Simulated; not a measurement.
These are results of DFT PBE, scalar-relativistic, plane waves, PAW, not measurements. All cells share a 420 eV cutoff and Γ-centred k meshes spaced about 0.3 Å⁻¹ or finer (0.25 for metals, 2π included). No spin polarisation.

This relaxed La2O cell comes from a structure search over trial cells.

```yaml
crystal:
  lattice:
    - [3.67755, 0.00000, 0.00000]
    - [0.00000, 3.67755, 0.00000]
    - [0.00000, 0.00000, 5.15036]
  atoms:
    - { symbol: La, position: [0.50000, 0.50000, 0.50000] }
    - { symbol: La, position: [0.00000, 0.00000, 0.00000] }
    - { symbol: O, position: [0.00000, 0.00000, 0.50000] }
```

**Question.** Is it a true minimum?

**Answer.** As far as tested, yes. The phonons on a 2×2×1 q mesh of the computed 3-atom cell show no imaginary mode. (Phonon run: 10×10×8 k mesh, Gaussian smearing of 0.10 eV.) After random moves of the atoms it relaxes back. The optical modes at Γ run from 101 to 274 cm⁻¹, and the highest mode on the mesh lies at 302 cm⁻¹. Around La on its first site lie 4 O at 2.60 Å and 12 La at 3.66–3.68 Å; La on its second site has 2 O at 2.58 Å and 12 La at 3.66–3.68 Å; around O lie 6 La at 2.58–2.60 Å.

Phonons of metals hang on the k mesh and the smearing.

Wall times, where recorded: PBE cell relaxation (3 atoms), 31 s on one thread; PBE phonon run, 99 s on 3 threads. They ran on Intel Xeon 6975P-C (Granite Rapids). This isn't a like-for-like benchmark. The hosts were shared, and the program was a development build.
